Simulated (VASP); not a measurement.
Here is a VASP 6.6.1 calculation.

File INCAR:

```
PREC = Accurate
ENCUT = 520
EDIFF = 1E-6
ISMEAR = -1
SIGMA = 0.02
LREAL = F
LASPH = T
NELM = 100
ALGO = Fast
ISIF = 2
LWAVE = F
LCHARG = F
GGA = PE
NBANDS = 26
```

KPOINTS

```
regular mesh
0
Gamma
  8 8 8
```

POSCAR

```
Ga2SbAs
1.0
    2.0903020112      1.2068364288      6.8214543556
   -2.0903020112      1.2068364288      6.8214543556
    0.0000000000     -2.4136728577      6.8214543556
As Sb Ga
1 1 2
Direct
    0.0001419711      0.0001419711      0.0001419711
    0.5000814182      0.5000814182      0.5000814182
    0.6297570188      0.6297570188      0.6297570188
    0.1200195920      0.1200195920      0.1200195920
```

Potentials or basis: VASP PAW PBE potentials, release 64 (As, Sb, Ga_d).

Launch:

```sh
$ cat potpaw_PBE.64/As/POTCAR potpaw_PBE.64/Sb/POTCAR potpaw_PBE.64/Ga_d/POTCAR > POTCAR
$ mpirun -np 1 vasp_std > vasp.out
```

**Question.** What does it give for the pressure?

**Answer.** 2.4 GPa.

**Question.** Predict the band gap on the k mesh.

**Answer.** None (metal or under the smearing width).

**Question.** What does it give for the largest force?

**Answer.** 0.056 eV/Å.

Stress tensor (GPa, compression positive):
```
2.31 0.00 0.00
0.00 2.31 0.00
0.00 0.00 2.47
```

The run has no spin-orbit coupling, so splittings on Sb are missing.

Timing: the PBE single point behind this (4 atoms in its input) needed 3.9 min (wall time) on one MPI rank of Intel Xeon 6975P-C (Granite Rapids). The host was shared with other jobs, which can slow a run.
